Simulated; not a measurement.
# LiCdI3 in 4 trial structures

LiCdI3 was placed in 4 structures, borrowed from other compounds or built from prototypes, and relaxed with PBEsol and then r2SCAN+rVV10 in a plane-wave code, symmetry kept. Energies are static, from a final single point; gaps are the least over its mesh and special points. Simulated, non-magnetic, generated structures, which need not be known phases.

```
                start   ends in  volume (Å³/atom)  energy, r2SCAN+rVV10 (meV/atom)  gap, r2SCAN+rVV10 (eV)  shaken (PBEsol)
NaNbO3 type (No. 148)       R-3             32.40                                0                    2.95       not tested
 KZnF3 type (No. 221)     Pm-3m             40.37                              319                    0.19       not tested
 KVCl3 type (No. 194)  P6_3/mmc             39.77                              281                    1.86       not tested
NaNbO3 type (No. 161)       R3c             32.19                                5                    2.11       not tested
```
Energies count from the lowest cell; the last column tells what a randomly displaced small cell does when relaxed without symmetry, which tests only the distortions that fit it.

The two lowest cells, from NaNbO3 type (No. 148) and NaNbO3 type (No. 161), differ by 5 meV an atom, too little for a functional to decide. Other structures, not tried here, could lie lower.

The cells in order of energy (the first three):
- NaNbO3 type (No. 148): R-3, 32.40 Å³ an atom. Li is surrounded by 6 I at 2.92–3.05 Å; Cd is surrounded by 6 I at 2.95–3.04 Å; I is surrounded by 2 Li at 2.92–3.05 Å and 2 Cd at 2.95–3.04 Å.
- NaNbO3 type (No. 161): R3c, 32.19 Å³ an atom. Li is surrounded by 6 I at 2.93–2.98 Å; Cd is surrounded by 6 I at 2.93–3.08 Å; I is surrounded by 2 Cd at 2.93–3.08 Å and 2 Li at 2.93–2.98 Å.
- KVCl3 type (No. 194): P6_3/mmc, 39.77 Å³ an atom. Around Li lie 12 I at 4.02–4.20 Å; around Cd lie 6 I at 2.97 Å; around I lie 2 Cd at 2.97 Å and 4 Li at 4.02–4.20 Å.

The lowest symmetric cell:
```yaml
crystal:
  lattice:
    - [3.70615, 2.13975, 6.81035]
    - [-3.70615, 2.13975, 6.81035]
    - [0.00000, -4.27949, 6.81035]
  atoms:
    - { symbol: Li, position: [0.65506, 0.65506, 0.65506] }
    - { symbol: Li, position: [0.34494, 0.34494, 0.34494] }
    - { symbol: Cd, position: [0.84269, 0.84269, 0.84269] }
    - { symbol: Cd, position: [0.15731, 0.15731, 0.15731] }
    - { symbol: I, position: [0.06766, 0.75000, 0.43038] }
    - { symbol: I, position: [0.75000, 0.43038, 0.06766] }
    - { symbol: I, position: [0.43038, 0.06766, 0.75000] }
    - { symbol: I, position: [0.93234, 0.25000, 0.56962] }
    - { symbol: I, position: [0.25000, 0.56962, 0.93234] }
    - { symbol: I, position: [0.56962, 0.93234, 0.25000] }
```

No spin-orbit coupling is included; it can move band edges with weight on the heavy atoms by tenths of an eV.

Wall time of the runs with 5 to 10 atoms in the input: r2SCAN+rVV10 single point (4 runs), 42 to 82 s each; PBEsol relaxation (4 runs), 28 s to 2.4 min each; r2SCAN+rVV10 relaxation (4 runs), 91 s to 3.9 min each. They ran on 2 to 4 threads of Arm Neoverse V1 or Intel Xeon at 2.5 GHz (Skylake/Cascade Lake). Launch command of the longest: `dft run input.yaml --threads 4 --pin off --max-ram 4608MiB --backend cpu --events-out ev --progress --plain --runs-dir out`. The times give a sense of scale, and aren't a controlled comparison. The hosts were shared with other jobs. The program was a development build.
